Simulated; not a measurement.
Method: DFT PBE, scalar-relativistic, plane waves, PAW, and for the lanthanide a 4f-in-core norm-conserving potential. Settings: cutoff 690 eV, Γ-centred meshes spaced at most about 0.3 Å⁻¹, and about 0.25 Å⁻¹ or finer for metals (2π included), Gaussian smearing. No spin polarisation.

Temperature and zero-point effects are left out.

Compare these two cells of Ho2O, each relaxed at this level.

A.

```xyz
6
Lattice="3.7098 0.0000 0.0000 0.0000 3.7098 0.0000 0.0000 0.0000 10.4457" Properties=species:S:1:pos:R:3 pbc="T T T"
Ho    1.8549    0.0000    1.1933
Ho    1.8549    0.0000    6.4161
Ho    0.0000    1.8549    4.0296
Ho    0.0000    1.8549    9.2524
O     0.0000    0.0000    5.2229
O     1.8549    1.8549    0.0000
```

B.

```xyz
6
Lattice="5.7536 0.0000 0.0000 0.0000 5.7536 0.0000 0.0000 0.0000 3.5144" Properties=species:S:1:pos:R:3 pbc="T T T"
Ho    4.5501    1.2035    0.0000
Ho    1.2035    4.5501    0.0000
Ho    1.6733    1.6733    1.7572
Ho    4.0803    4.0803    1.7572
O     0.0000    0.0000    1.7572
O     2.8768    2.8768    0.0000
```

Problem. Which form is favoured at zero pressure, and by what margin per atom?

Solution. A is lower, by 103 meV/atom. A has space group P4_2/nmc (No. 137), 24.0 Å³/atom and no gap on its mesh; B has the anti-rutile type, space group P4_2/mnm (No. 136), 19.4 Å³/atom and no gap. Counting O atoms around Ho (those within 1.25 times the shortest such distance or 1.15 times the sum of covalent radii, 1.27 where that leaves under three), A has Ho 2 and B has Ho 3. The lower one is the more open, so pressure narrows the difference. In A, Ho is surrounded by 2 O at 2.21 Å and 12 Ho at 3.55–3.86 Å; O has 4 Ho at 2.21 Å. In B, Ho has 3 O at 2.37–2.45 Å, 11 Ho at 3.40–3.51 Å and 2 Ho at 4.12 Å; O has 6 Ho at 2.37–2.45 Å. Both come from invented guesses.

Cells relaxed within their symmetry can be saddle points.

The lanthanide is trivalent by construction, without f bands, f moments or other valences.
